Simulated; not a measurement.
Computed with an electronic-structure code, DFT PBE, scalar-relativistic, plane waves, PAW. Settings: cutoff 420 eV, Γ-centred meshes spaced at most about 0.3 Å⁻¹, and about 0.25 Å⁻¹ or finer for metals (2π included), Gaussian smearing. No spin polarisation in the final relaxations.

These are static total energies at zero pressure. All come from trial cells, and lower structures may exist.

Question: Order these relaxed structures of Si by energy, lowest first, with the energy over the lowest of them.
A.

```xyz
6
Lattice="4.6604 0.0000 0.0000 0.0000 4.6604 0.0000 0.0000 0.0000 4.6604" Properties=species:S:1:pos:R:3 pbc="T T T"
Si    1.1651    2.3302    0.0000
Si    3.4953    2.3302    0.0000
Si    0.0000    1.1651    2.3302
Si    0.0000    3.4953    2.3302
Si    2.3302    0.0000    1.1651
Si    2.3302    0.0000    3.4953
```

B.

```xyz
2
Lattice="4.1209 0.0000 0.0000 -2.0605 3.5688 0.0000 0.0000 0.0000 2.6548" Properties=species:S:1:pos:R:3 pbc="T T T"
Si    0.0000    2.3792    1.3274
Si    2.0605    1.1896    1.3274
```

C.

```xyz
3
Lattice="3.9057 0.0000 0.0000 -1.9529 3.3825 0.0000 0.0000 0.0000 4.1167" Properties=species:S:1:pos:R:3 pbc="T T T"
Si   -0.9764    1.6912    1.3722
Si    0.9764    1.6912    2.7444
Si    1.9529    0.0000    0.0000
```

D.

```xyz
1
Lattice="2.5325 0.0000 0.0000 0.0000 2.5325 0.0000 0.0000 0.0000 2.5325" Properties=species:S:1:pos:R:3 pbc="T T T"
Si    1.2662    1.2662    1.2662
```

Answer: C (0 meV/atom), D (148 meV/atom), B (185 meV/atom), A (429 meV/atom). Forms: C P6_422; D simple cubic type, Pm-3m; B P6/mmm; A Pm-3n. Counting all near atoms (those within 1.25 times the shortest such distance or 1.15 times the sum of covalent radii; a plus sign parts nearer from farther groups): C has Si 4; D has Si 6; B has Si 3+2; A has Si 2+8.

No dispersion correction is applied, so the spacing and binding between layers, chains or molecules are poorly described (Pm-3n), and this can change margins and order among such cells. Cells relaxed within their symmetry can be saddle points. The part of the Crystallography Open Database at hand lists Si in space groups No. 64, 74, 164, 191, 194 and others; sharing a group (P6/mmm) doesn't make a cell the listed structure. Some structure types and database cells were kept out of the candidates from the start, so a known form may be missing.

Timing: 4 of the runs behind this (PBE cell relaxation) needed 20 s to 2.4 min of wall time each, on one thread of Arm Neoverse V1. Launch command of the longest: `dft run input.yaml --threads 1 --pin off --max-ram 2560MiB --backend cpu --events-out ev --progress --plain --runs-dir out`. The hosts were shared, and the program was a development build.
